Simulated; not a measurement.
# Ti (diamond type): the cost of one run

Computed with an electronic-structure code (DFT PBEsol, with the methods named in each step, unless a step's input says otherwise).

This is Ti in the diamond structure; at room conditions it is hcp.

1 further run of the same task is left out (it didn't finish).

## (1) The starting structure

Symmetry: Fd-3m, No. 227, cubic system. The conventional cell has a = 5.582 Å, b = 5.582 Å, c = 5.582 Å, α = 90.00°, β = 90.00°, γ = 90.00°. Around Ti (site symmetry -43m) lie 4 Ti at 2.42 Å.

As a file:

```
Ti
1.0
     0.00000    2.79122    2.79122
     2.79122    0.00000    2.79122
     2.79122    2.79122    0.00000
Ti
2
Cartesian
  -0.6978 -0.6978 -0.6978
  0.6978 0.6978 0.6978
```

Atoms are numbered in the order of the input: Ti1, Ti2.

## (2) The bond as given, LAPW

Contents of input.yaml:

```yaml
crystal:
  lattice:
    - [0.0, 2.7912246522, 2.7912246522]
    - [2.7912246522, 0.0, 2.7912246522]
    - [2.7912246522, 2.7912246522, 0.0]
  atoms:
    - { symbol: Ti, position: [-0.125, -0.125, -0.125] }
    - { symbol: Ti, position: [0.125, 0.125, 0.125] }
kpoints:
  mp_grid: { grid: [9, 9, 9] }
scf:
  occupations: { method: fermi_dirac, width: 0.05 }
hamiltonian:
  xc: pbesol
  pseudopotentials: { kind: all_electron, lapw: { basis_error: 0.001 } }
output:
  forces: true
  stress: true
  eigenvalues: true
  populations: true
```

Command:

```sh
> dft run input.yaml --threads 1 --pin off --max-ram 2048MiB --backend cpu --events-out ev --progress --plain --runs-dir out
```

**Question.** How long does this run take on 1 thread of Arm Neoverse V2, shared host, and how much memory does it need?

About 9 s, with a peak of 0.28 GiB.
